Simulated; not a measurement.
All numbers below come from an electronic-structure code, DFT PBE, scalar-relativistic, plane waves, PAW. All cells share a 420 eV cutoff and Γ-centred k meshes spaced at most about 0.3 Å⁻¹ (about 0.25 or finer for metals, 2π included). No spin polarisation.

Each guess is relaxed in cell and atoms at zero pressure, on a coarse mesh first where it starts far from rest and then on a converged one. The steps can't lower the symmetry of the start, but it can rise. Energies are static (0 K, no zero-point motion).

Two unrelaxed guesses for HfCl4F:

Guess 1.

```yaml
crystal:
  lattice:
    - [3.40383, 0.00000, 0.00000]
    - [-1.70192, 2.94781, 0.00000]
    - [0.00000, 0.00000, 13.40934]
  atoms:
    - { symbol: Hf, position: [0.33333, 0.66667, 0.50000] }
    - { symbol: Cl, position: [0.00000, 0.00000, 0.12088] }
    - { symbol: Cl, position: [0.66667, 0.33333, 0.37361] }
    - { symbol: Cl, position: [0.66667, 0.33333, 0.62639] }
    - { symbol: Cl, position: [0.00000, 0.00000, 0.87912] }
    - { symbol: F, position: [0.33333, 0.66667, 0.00000] }
```

Guess 2.

```yaml
crystal:
  lattice:
    - [0.00000, 4.08315, 4.08315]
    - [4.08315, 0.00000, 4.08315]
    - [4.08315, 4.08315, 0.00000]
  atoms:
    - { symbol: Hf, position: [0.00000, 0.00000, 0.00000] }
    - { symbol: Cl, position: [0.86964, 0.37679, 0.37679] }
    - { symbol: Cl, position: [0.37679, 0.37679, 0.37679] }
    - { symbol: Cl, position: [0.37679, 0.86964, 0.37679] }
    - { symbol: Cl, position: [0.37679, 0.37679, 0.86964] }
    - { symbol: F, position: [0.50000, 0.50000, 0.50000] }
```

Question: Do they relax into the same structure? If not, which is lower?

Answer: No. Guess 1 ends lower, by 1.29 eV/atom. Guess 1: P-6m2 at 22.4 Å³/atom → P-6m2 at 20.9 Å³/atom; Guess 2: F-43m at 22.7 Å³/atom → F-43m at 31.2 Å³/atom. Counting Cl or F atoms around Hf (for each partner element, those within 1.25 times its shortest distance or 1.15 times the sum of covalent radii, where it is the nearest in units of that sum or under 1.3; the shortest distance is added where it is long for a bond), the end of guess 1 has Hf 6 and the end of guess 2 has Hf 12 from 3.7 Å. End of guess 1. Conventional cell: a = 3.315 Å, c = 13.154 Å. Hf is surrounded by 6 Cl at 2.57 Å; Cl on its first site is surrounded by 3 F at 2.64 Å (long contacts); F is surrounded by 6 Cl at 2.64 Å and 6 F at 3.32 Å (long contacts); 1 more site not described. End of guess 2. Conventional cell: a = 9.081 Å. Hf has 12 Cl at 3.73 Å; Cl is surrounded by 1 F at 2.22 Å, 3 Cl at 2.79 Å, 3 Cl at 3.63 Å and 3 Hf at 3.73 Å; F has 4 Cl at 2.22 Å.

Ends held by symmetry can be saddle points. Neither end is the lowest form computed: that has space group P4/mmm (No. 123) and lies 0.70 eV/atom below the better end. No dispersion correction is applied, so the spacing and binding between layers, chains or molecules are poorly described (P-6m2), and this can change margins and order among such cells. These runs have no spin–orbit coupling, which can matter for Hf. In P-6m2, F-43m an odd number of electrons in the primitive cell allows no gap without spin; a larger cell or a magnetic state could open one. A magnetic state wasn't ruled out in cells without spin, among them P-6m2, F-43m. Some structure types and database cells were kept out of the candidates from the start, so a known form may be missing.
